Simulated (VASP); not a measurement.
# Zn (Cmce) in VASP: further runs

Runs on Zn. Level: r2SCAN. Tasks: single point.

All numbers are computed with VASP 6.6.1; they aren't measurements. Logs are shortened: lines on timing, memory, paths and dates and some standing lists are left out, and cuts for length are marked.

### Step 1. The structure

Symmetry: Cmce, No. 64, orthorhombic system. Conventional cell: a = 3.115 Å, b = 9.882 Å, c = 4.122 Å, α = 90.00°, β = 90.00°, γ = 90.00°. Zn (site symmetry m) has 3 Zn at 2.04 to 2.07 Å as nearest neighbours.

The cell was built by a generator and needn't be a form met in nature.

### Step 2. Single point, r2SCAN

POSCAR

```
Zn
1.0
    1.5576340731     -4.9411352773      0.0000000000
    1.5576340731      4.9411352773      0.0000000000
    0.0000000000      0.0000000000      4.1223185742
Zn
4
Direct
    0.0980000000      0.9020000000      0.9100000000
    0.5980000000      0.4020000000      0.5900000000
    0.9020000000      0.0980000000      0.0900000000
    0.4020000000      0.5980000000      0.4100000000
```

INCAR.step1

```
PREC = Accurate
ENCUT = 520
ISMEAR = 0
SIGMA = 0.1
LREAL = False
LASPH = True
NELM = 100
NBANDS = 32
GGA = PE
ALGO = Normal
EDIFF = 1E-4
LWAVE = True
LCHARG = False
```

INCAR.step2

```
PREC = Accurate
ENCUT = 520
EDIFF = 1E-7
ISMEAR = 0
SIGMA = 0.1
LREAL = False
LASPH = True
NELM = 100
ALGO = Normal
ISIF = 2
LWAVE = False
LCHARG = False
METAGGA = R2SCAN
LMIXTAU = True
NBANDS = 32
ISTART = 1
```

KPOINTS

```
Automatic mesh
0
Gamma
  6 6 4
```

Potentials or basis: VASP PAW PBE potentials, release 64 (Zn).

Started as:

```bash
$ cat potpaw_PBE.64/Zn/POTCAR > POTCAR
$ cp INCAR.step1 INCAR
$ mpirun -np 1 vasp_std > vasp.out
$ cp INCAR.step2 INCAR
$ mpirun -np 1 vasp_std > vasp.out
```

OUTCAR:

```text
PREC = Accurate
   ENCUT = 520
   EDIFF = 1E-7
   ISMEAR = 0
   LREAL = False
   LASPH = True
   NELM = 100
   ISIF = 2
   METAGGA = R2SCAN
   ISTART = 1

 ion  position               nearest neighbor table
   1  0.098  0.902  0.910-   2 2.04   2 2.04   3 2.07
   2  0.598  0.402  0.590-   1 2.04   1 2.04   4 2.07
   3  0.902  0.098  0.090-   4 2.04   4 2.04   1 2.07
   4  0.402  0.598  0.410-   3 2.04   3 2.04   2 2.07

  LATTYP: Found a base centered orthorhombic cell.
 ALAT       =     3.1152681462
 B/A-ratio  =     3.1722054381
 C/A-ratio  =     1.3232628399

  Lattice vectors:

 A1 = (   1.5576340731,  -4.9411352773,   0.0000000000)
 A2 = (   1.5576340731,   4.9411352773,   0.0000000000)
 A3 = (   0.0000000000,   0.0000000000,   4.1223185742)

Analysis of symmetry for initial positions (statically):
=====================================================================
 Subroutine PRICEL returns:
 Original cell was already a primitive cell.

 Routine SETGRP: Setting up the symmetry group for a
 base centered orthorhombic supercell.

 Subroutine GETGRP returns: Found  8 space group operations
 (whereof  4 operations were pure point group operations)
 out of a pool of  8 trial point group operations.

The static configuration has the point symmetry C_2h.
 The point group associated with its full space group is D_2h.

Analysis of symmetry for dynamics (positions and initial velocities):
=====================================================================
 Subroutine PRICEL returns:
 Original cell was already a primitive cell.

 Routine SETGRP: Setting up the symmetry group for a
 base centered orthorhombic supercell.

 Subroutine GETGRP returns: Found  8 space group operations
 (whereof  4 operations were pure point group operations)
 out of a pool of  8 trial point group operations.

The dynamic configuration has the point symmetry C_2h.
 The point group associated with its full space group is D_2h.

 Subroutine INISYM returns: Found  8 space group operations
 (whereof  4 operations are pure point group operations),
 and found     1 'primitive' translations

----------------------------------------------------------------------------------------

                                     Primitive cell

  volume of cell :      63.4547

  direct lattice vectors                    reciprocal lattice vectors
     1.557634073 -4.941135277  0.000000000     0.320999655 -0.101191320  0.000000000
     1.557634073  4.941135277  0.000000000     0.320999655  0.101191320  0.000000000
     0.000000000  0.000000000  4.122318574     0.000000000  0.000000000  0.242581931

  length of vectors
     5.180834077  5.180834077  4.122318574     0.336571629  0.336571629  0.242581931

  position of ions in fractional coordinates (direct lattice)
     0.098000000  0.902000000  0.910000000
     0.598000000  0.402000000  0.590000000
     0.902000000  0.098000000  0.090000000
     0.402000000  0.598000000  0.410000000

  ion indices of the primitive-cell ions
   primitive index   ion index
                 1           1
                 2           2
                 3           3
                 4           4

----------------------------------------------------------------------------------------

 KPOINTS: Automatic mesh

Automatic generation of k-mesh.
 Grid dimensions read from file:
 generate k-points for:    6    6    4

 Generating k-lattice:

  Cartesian coordinates                     Fractional coordinates (reciprocal lattice)
     0.053499942 -0.016865220  0.000000000     0.166666667  0.000000000  0.000000000
     0.053499942  0.016865220  0.000000000     0.000000000  0.166666667  0.000000000
     0.000000000  0.000000000  0.060645483     0.000000000  0.000000000  0.250000000

  Length of vectors
     0.056095272  0.056095272  0.060645483

  Shift w.r.t. Gamma in fractional coordinates (k-lattice)
     0.000000000  0.000000000  0.000000000

 Subroutine IBZKPT returns following result:
 ===========================================

 Found     39 irreducible k-points:

 Following reciprocal coordinates:
            Coordinates               Weight
  0.000000  0.000000  0.000000      1.000000
  0.166667  0.000000  0.000000      4.000000
  0.333333  0.000000  0.000000      4.000000
  0.500000 -0.000000  0.000000      2.000000
  0.166667  0.166667  0.000000      2.000000
  0.333333  0.166667  0.000000      4.000000
[... 16 lines left out ...]
  0.333333  0.333333  0.250000      4.000000
  0.500000  0.333333  0.250000      8.000000
 [... further k-points ...]
   k-points           NKPTS =     39   k-points in BZ     NKDIM =     39   number of bands    NBANDS=     32
   number of dos      NEDOS =    301   number of ions     NIONS =      4
   total plane-waves  NPLWV =  51200
   dimension x,y,z NGX =    40 NGY =   40 NGZ =   32
   dimension x,y,z NGXF=    80 NGYF=   80 NGZF=   64
   ions per type =               4
   NGX,Y,Z   is equivalent  to a cutoff of  12.84, 12.84, 12.91 a.u.
   NGXF,Y,Z  is equivalent  to a cutoff of  25.67, 25.67, 25.81 a.u.
 SYSTEM =  unknown system
   PREC   = accura    normal or accurate (medium, high low for compatibility)
   ISTART =      1    job   : 0-new  1-cont  2-samecut
   ICHARG =      0    charge: 1-file 2-atom 10-const
   ISPIN  =      1    spin polarized calculation?
   LNONCOLLINEAR =      F non collinear calculations
   LSORBIT =      F    spin-orbit coupling
   LASPH  =      T    aspherical Exc in radial PAW
   ENCUT  =  520.0 eV  38.22 Ry    6.18 a.u.   9.63  9.63  7.66*2*pi/ulx,y,z
   NELM   =    100;   NELMIN=  2; NELMDL=  0     # of ELM steps
   EDIFF  = 0.1E-06   stopping-criterion for ELM
   LREAL  =      F    real-space projection
   EDIFFG = 0.1E-05   stopping-criterion for IOM
   NSW    =      0    number of steps for IOM
   IBRION =     -1    ionic relax: 0-MD 1-quasi-New 2-CG
   NFREE  =      0    steps in history (QN), initial steepest desc. (CG)
   ISIF   =      2    stress and relaxation
   ISYM   =      2    0-nonsym 1-usesym 2-fastsym
   POTIM  = 0.5000    time-step for ionic-motion
   TEBEG  =    0.0;   TEEND  =   0.0 temperature during run
   PSTRESS=    0.0 pullay stress
   NELECT =      48.0000    total number of electrons
   NUPDOWN=      -1.0000    fix difference up-down
   EMIN   =  10.00;   EMAX   =-10.00  energy-range for DOS
   EFERMI =   0.00;   METHOD = LEGACY
   ISMEAR =     0;   SIGMA  =   0.10  broadening in eV -4-tet -1-fermi 0-gaus
   EFERMI_NEDOS =   21; number of points for ismear=-14 and -15
   IALGO  =     38    algorithm
   IMIX   =      4    mixing-type and parameters
     AMIX     =   0.40;   BMIX     =  1.00
     AMIX_MAG =   1.60;   BMIX_MAG =  1.00
  volume/ion in A,a.u.               =      15.86       107.05
  Fermi-wavevector in a.u.,A,eV,Ry     =   1.491651  2.818812 30.273287  2.225024
  Thomas-Fermi vector in A             =   2.604279
   LORBIT       =      0    0 simple, 1 ext, 2 COOP (PROOUT), +10 PAW based schemes
   METAGGA = R2SCAN    functional components
   LHFCALC =     F    Hartree Fock is set to
   AEXX    =    0.0000 exact exchange contribution
   IVDW    =     0    specifies the selected vdW correction
   LEPSILON=     F    determine dielectric tensor
   LRPA    =     F    only Hartree local field effects (RPA)
 non-spin polarized calculation
 Gauss-broadening in eV      SIGMA  =   0.10
  energy-cutoff  :      520.00
  volume of cell :       63.45
 maximum number of plane-waves:      1728
 NGX is ok and might be reduce to    40
   NGX = 19   NGY = 19   NGZ = 15

 number of electron      47.9999993 magnetization

 Free energy of the ion-electron system (eV)
  ---------------------------------------------------
  ext. energy  EPLUGINS =         0.00000000
  ---------------------------------------------------
  free energy    TOTEN  =       -29.49166350 eV

  energy without entropy =      -29.48538412  energy(sigma->0) =      -29.48852381

 E-fermi :   2.6839     XC(G=0): -11.9754

 val. band max:        2.6583728091   @ k =   0.0000   0.0000   0.0000
 cond. band min:       2.7123683283   @ k =  -0.1667   0.1667   0.0000
 fundamental gap:      0.0539955193
 Fermi energy:         2.6838636675

 k-point     1 :       0.0000    0.0000    0.0000
  band No.  band energies     occupation
      1      -8.4504      2.00000
      2      -7.2957      2.00000
      3      -7.2850      2.00000
      4      -7.1775      2.00000
      5      -7.1720      2.00000
      6      -7.1657      2.00000
[... 24 lines left out ...]
     31      10.8185      0.00000
     32      12.8303      0.00000

 k-point     2 :       0.1667    0.0000    0.0000
  band No.  band energies     occupation
      1      -7.9762      2.00000
      2      -7.3205      2.00000
      3      -7.2576      2.00000
      4      -7.1472      2.00000
      5      -7.0585      2.00000
      6      -6.9160      2.00000
[... 24 lines left out ...]
     31      11.5225      0.00000
     32      14.9467      0.00000

 k-point     3 :       0.3333    0.0000    0.0000
  band No.  band energies     occupation
      1      -7.2064      2.00000
      2      -7.0830      2.00000
      3      -7.0777      2.00000
      4      -6.9281      2.00000
      5      -6.8685      2.00000
      6      -6.8147      2.00000
[... 24 lines left out ...]
     31      11.2888      0.00000
     32      12.7871      0.00000

 k-point     4 :       0.5000   -0.0000    0.0000
  band No.  band energies     occupation
      1      -7.0058      2.00000
      2      -7.0058      2.00000
      3      -6.9765      2.00000
      4      -6.9765      2.00000
      5      -6.7536      2.00000
      6      -6.7536      2.00000
[... 24 lines left out ...]
     31      10.8558      0.00000
     32      10.8558      0.00000

 k-point     5 :       0.1667    0.1667    0.0000
  band No.  band energies     occupation
      1      -7.2087      2.00000
      2      -7.0951      2.00000
      3      -7.0801      2.00000
      4      -6.9162      2.00000
      5      -6.8799      2.00000
      6      -6.8522      2.00000
[... 584 lines left out ...]
     31      12.4315      0.00000
     32      14.3063      0.00000

 k-point    22 :      -0.1667    0.1667    0.2500
  band No.  band energies     occupation
      1      -7.8477      2.00000
      2      -7.2556      2.00000
      3      -7.2237      2.00000
      4      -7.1375      2.00000
      5      -7.1301      2.00000
      6      -7.0137      2.00000
[... 24 lines left out ...]
     31      12.9274      0.00000
     32      14.5714      0.00000

 k-point    23 :       0.3333    0.3333    0.2500
  band No.  band energies     occupation
      1      -7.2229      2.00000
      2      -7.1738      2.00000
      3      -7.0152      2.00000
      4      -7.0120      2.00000
      5      -6.8866      2.00000
      6      -6.6645      2.00000
[... 24 lines left out ...]
     31      12.0578      0.00000
     32      13.0621      0.00000

 k-point    24 :       0.5000    0.3333    0.2500
  band No.  band energies     occupation
      1      -7.3688      2.00000
      2      -7.2495      2.00000
      3      -7.0893      2.00000
      4      -7.0703      2.00000
      5      -7.0611      2.00000
      6      -6.8882      2.00000
[... 24 lines left out ...]
     31      11.7719      0.00000
     32      12.8112      0.00000

 [... further k-points ...]
[... 5 lines left out ...]
  --------------------------------------------------------------------------------------
  -------------------------------------------------------------------------------------
  Total       20.5757783     13.7893343     15.5129990      0.0000000      0.0000000      0.0000000
  in kB      519.5210197    348.1690423    391.6901191      0.0000000      0.0000000      0.0000000
  external PRESSURE =     419.7933937 kB  Pullay stress =       0.0000000 kB

 VOLUME and BASIS-vectors are now :
 -----------------------------------------------------------------------------
  energy-cutoff  :      520.00
  volume of cell :       63.45
      direct lattice vectors                 reciprocal lattice vectors
     1.557634073 -4.941135277  0.000000000     0.320999655 -0.101191320  0.000000000
     1.557634073  4.941135277  0.000000000     0.320999655  0.101191320  0.000000000
     0.000000000  0.000000000  4.122318574     0.000000000  0.000000000  0.242581931

 POSITION                                       TOTAL-FORCE (eV/Angst)
 -----------------------------------------------------------------------------------
      1.55763      3.97267      3.75131         0.000000     -4.149005      4.414732
      1.55763     -0.96846      2.43217         0.000000     -4.149005     -4.414732
      1.55763     -3.97267      0.37101         0.000000      4.149005     -4.414732
      1.55763      0.96846      1.69015         0.000000      4.149005      4.414732
 -----------------------------------------------------------------------------------
    total drift:                                0.000000      0.000000      0.000000

  FREE ENERGIE OF THE ION-ELECTRON SYSTEM (eV)
  ---------------------------------------------------
  free  energy   TOTEN  =       -29.4916634992 eV

  energy  without entropy=      -29.4853841242  energy(sigma->0) =      -29.48852381
```

It took 2.7 min on 1 thread of Intel Xeon 6975P-C (Granite Rapids), shared host; peak memory 0.25 GiB.

Results:

```yaml
Free_energy: -29.4917 eV
Pressure: 42.0 GPa
Largest_force: 6.058 eV/Å
Band_gap_on_the_k_mesh: none (metal or under the smearing width)
```

Forces in eV/Å, atoms in the order of the input:
```
Zn   0.000 -4.149  4.415
Zn   0.000 -4.149 -4.415
Zn   0.000  4.149 -4.415
Zn   0.000  4.149  4.415
```

Caveat: the k mesh is coarse (spacing up to 0.38 Å⁻¹), so the values aren't converged; the pressure on the cell as given is tens of GPa; the PAW data sets were made with another functional, which shifts forces and pressure a little.

### Step 3. Single point, r2SCAN

This run uses another cell than the first one, of 15.46 Å³/atom, 0.975 times its volume.

POSCAR

```
Zn
1.0
    1.4585444242     -5.1038802446      0.0000000000
    1.4585444242      5.1038802446      0.0000000000
    0.0000000000      0.0000000000      4.1544167737
Zn
4
Direct
    0.1338847436      0.8661152564      0.9997486408
    0.6338847436      0.3661152564      0.5002513592
    0.8661152564      0.1338847436      0.0002513592
    0.3661152564      0.6338847436      0.4997486408
```

INCAR.step1

```
SYSTEM = Zn
PREC = Accurate
ENCUT = 520
ISMEAR = 0
SIGMA = 0.1
LREAL = .False.
LASPH = .True.
NELM = 100
NBANDS = 32
GGA = PE
ALGO = Normal
EDIFF = 1E-4
LWAVE = .True.
LCHARG = .False.
```

INCAR.step2

```
SYSTEM = Zn
PREC = Accurate
ENCUT = 520
EDIFF = 1E-6
ISMEAR = 0
SIGMA = 0.1
LREAL = .False.
LASPH = .True.
NELM = 100
ALGO = Normal
ISIF = 2
LWAVE = .False.
LCHARG = .False.
METAGGA = R2SCAN
LMIXTAU = .True.
NBANDS = 32
ISTART = 1
```

KPOINTS

```
regular mesh
0
Gamma
  6 6 4
  0 0 0
```

Potentials or basis: VASP PAW PBE potentials, release 64 (Zn).

Started as:

```bash
$ cat potpaw_PBE.64/Zn/POTCAR > POTCAR
$ cp INCAR.step1 INCAR
$ mpirun -np 1 vasp_std > vasp.out
$ cp INCAR.step2 INCAR
$ mpirun -np 1 vasp_std > vasp.out
```

It took 6.8 min on 1 thread of AMD EPYC 7R13 (Zen 3), shared host; peak memory 0.22 GiB.

Results (log left out):

- Free energy: -35.0067 eV
- Pressure: 0.3 GPa
- Largest force: 0.020 eV/Å
- Band gap on the k mesh: none (metal or under the smearing width)

Forces on the atoms (eV/Å):
```
Zn   0.000 -0.015  0.012
Zn   0.000 -0.015 -0.012
Zn   0.000  0.015 -0.012
Zn   0.000  0.015  0.012
```

Stress tensor (GPa, compression positive):
```
0.40 0.00 0.00
0.00 0.44 0.00
0.00 0.00 0.10
```

Levels at points of the mesh, in eV from the Fermi level:
```csv
k point,band 20,band 21,band 22,band 23,band 24,band 25,band 26,band 27,band 28,band 29
"(0.00, 0.00, 0.00)",-7.03,-7.02,-3.73,-3.53,-1.97,0.76,2.78,4.75,7.28,8.31
"(0.50, 0.00, 0.00)",-7.40,-4.87,-4.87,-1.79,-1.79,4.12,4.12,4.38,4.38,5.37
"(0.50, 0.50, 0.00)",-7.33,-7.04,-7.01,-0.62,0.40,1.52,2.17,3.53,4.79,7.04
"(0.00, 0.00, 0.50)",-7.61,-7.56,-7.56,-1.99,-1.99,-0.76,-0.76,11.10,11.10,11.20
"(0.50, 0.00, 0.50)",-7.21,-3.06,-3.06,-2.21,-2.21,-0.34,-0.34,1.75,1.75,5.94
"(0.50, 0.50, 0.50)",-7.42,-6.50,-6.50,-5.76,-5.76,5.92,5.92,6.75,6.75,9.97
```

Caveat: the k mesh is coarse (spacing up to 0.38 Å⁻¹), so the values aren't converged; the PAW data sets were made with another functional, which shifts forces and pressure a little.
